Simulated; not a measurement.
Theory: DFT PBE, scalar-relativistic, plane waves, PAW. Cutoff 420 eV, Γ-centred meshes of about 0.25 Å⁻¹ or finer for metals and 0.3 Å⁻¹ for insulators (2π included), Gaussian smearing. Collinear spin where magnetic atoms keep a moment.

All energies are static (0 K, no zero-point motion).

Compare these two cells of IrCl₄, each relaxed at this level.

A. (ferromagnetic moments up to 1.4 μB)

```xyz
5
Lattice="3.6765 -4.1869 0.0000 3.6765 4.1869 0.0000 0.0000 0.0000 7.3597" Properties=species:S:1:pos:R:3 pbc="T T T"
Ir    0.0000    0.0000    0.0000
Cl    5.7722    0.0000    5.7784
Cl    1.5808    0.0000    5.7784
Cl    1.5808    0.0000    1.5813
Cl    5.7722    0.0000    1.5813
```

B. (ferromagnetic moments up to 0.2 μB)

```xyz
5
Lattice="4.2069 -4.7368 0.0000 4.2069 4.7368 0.0000 0.0000 0.0000 3.5150" Properties=species:S:1:pos:R:3 pbc="T T T"
Ir    0.0000    0.0000    0.0000
Cl    2.2925    0.0000    0.0000
Cl    6.1212    0.0000    0.0000
Cl    4.2069   -3.1517    1.7575
Cl    4.2069    3.1517    1.7575
```

Problem. Which is lower in energy, and by how much?

Solution. B is lower, by 231 meV/atom. A has space group Cmmm (No. 65), 45.3 Å³/atom and a gap of 0.63 eV on its mesh; B has space group Cmmm (No. 65), 28.0 Å³/atom and no gap. Counting Cl atoms around Ir (those within 1.25 times the shortest such distance or 1.15 times the sum of covalent radii, 1.27 where that leaves under three), A has Ir 4 and B has Ir 6. Both come from trial cells of a structure search.

No dispersion correction is applied, so the spacing and binding between layers, chains or molecules are poorly described (Cmmm at 45.3 Å³/atom, Cmmm at 28.0 Å³/atom), and this can change margins and order among such cells. These runs have no spin–orbit coupling, which can matter for Ir. Kohn–Sham gaps at this level usually fall short of measured ones. Another magnetic order may lie lower. With atoms moved at random, B came back. A had no clear such test and can be a saddle point.

Wall-clock times, where recorded: PBE phonon run, 3.7 min on 3 threads; PBE cell relaxation (2 runs, 5 atoms), 3.2 to 4.3 min each on one thread. They ran on Intel Xeon 6975P-C (Granite Rapids). Launch command of the longest: `dft run input.yaml --threads 1 --pin off --max-ram 2560MiB --backend cpu --events-out ev --progress --plain --runs-dir out`. The times give a sense of scale, and aren't a controlled comparison. The hosts were shared, so the times are rough. The program was a development build.
